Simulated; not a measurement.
Computed with DFT PBE, scalar-relativistic, plane waves, PAW. All cells share a 420 eV cutoff and Γ-centred k meshes spaced at most about 0.3 Å⁻¹ (about 0.25 or finer for metals, 2π included). No spin polarisation.

All energies are static (0 K, no zero-point motion).

Two relaxed structures of CuRu₂:

A. Space group I4/mcm (No. 140), tetragonal, a = 6.008 Å, c = 4.484 Å. Cu has 2 Cu at 2.24 Å and 8 Ru at 2.57 Å; around Ru lie 1 Ru at 2.42 Å, 4 Cu at 2.57 Å and 6 Ru at 2.82–2.89 Å.

B. Space group P6/mmm (No. 191), hexagonal, a = 4.296 Å, c = 2.584 Å. Around Cu lie 2 Cu at 2.58 Å and 12 Ru at 2.80 Å; around Ru lie 5 Ru at 2.48–2.58 Å and 6 Cu at 2.80 Å.

Problem. Which would you expect to be lower, and how large is the difference?

Solution. B is lower, by 29 meV/atom. A has space group I4/mcm (No. 140), 13.5 Å³/atom and no gap on its mesh; B has space group P6/mmm (No. 191), 13.8 Å³/atom and no gap. Counting all near atoms (those within 1.25 times the shortest distance at each site; a plus sign parts nearer from farther groups), A has Cu 2+8, Ru 11 and B has Cu 14, Ru 11. Even the lower one lies +0.41 eV/atom against the reference forms of the elements (uncorrected), so neither is stable at this level. Both come from invented guesses. The lowest form computed isn't among them: it has space group P-6m2 (No. 187), 13.8 Å³/atom and lies 46 meV/atom below the best shown.

The k mesh leaves some 4 meV/atom of noise in the energy of each metallic cell. Cells relaxed within their symmetry can be saddle points. Some structure types and database cells were kept out of the candidates from the start, so a known form may be missing.
